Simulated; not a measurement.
# Equation of state of osmium, fcc

These are results of DFT, LDA (PW92), plane waves (420 eV) with PAW, scalar-relativistic, not measurements. (PAW data from PBE, frozen cores regenerated.)

The cell is scaled uniformly from the relaxed one, with fractional coordinates and shape fixed. Energies are extrapolated to zero smearing, pressures are those at the given smearing. Magnetic state: spin not included.

```tsv
V (Å³/atom)	E − E₀ (meV/atom)	P (GPa)
12.108	340.8	75.36
12.659	138.1	44.26
13.209	31.0	19.49
13.760	-0.1	-0.23
14.310	29.5	-15.91
14.860	107.2	-28.33
15.411	222.9	-38.12
```

(1) Fit a third-order Birch-Murnaghan equation.

Results:

(1) V₀ = 13.75 Å³/atom, B₀ = 440 GPa, B₀′ = 4.7.

Time and hardware: 7 timed runs behind this took 0.83 to 1.1 s of wall time each (median 0.93 s), on 2 threads of Arm Neoverse V1. The hosts were shared, and the program was a development build.
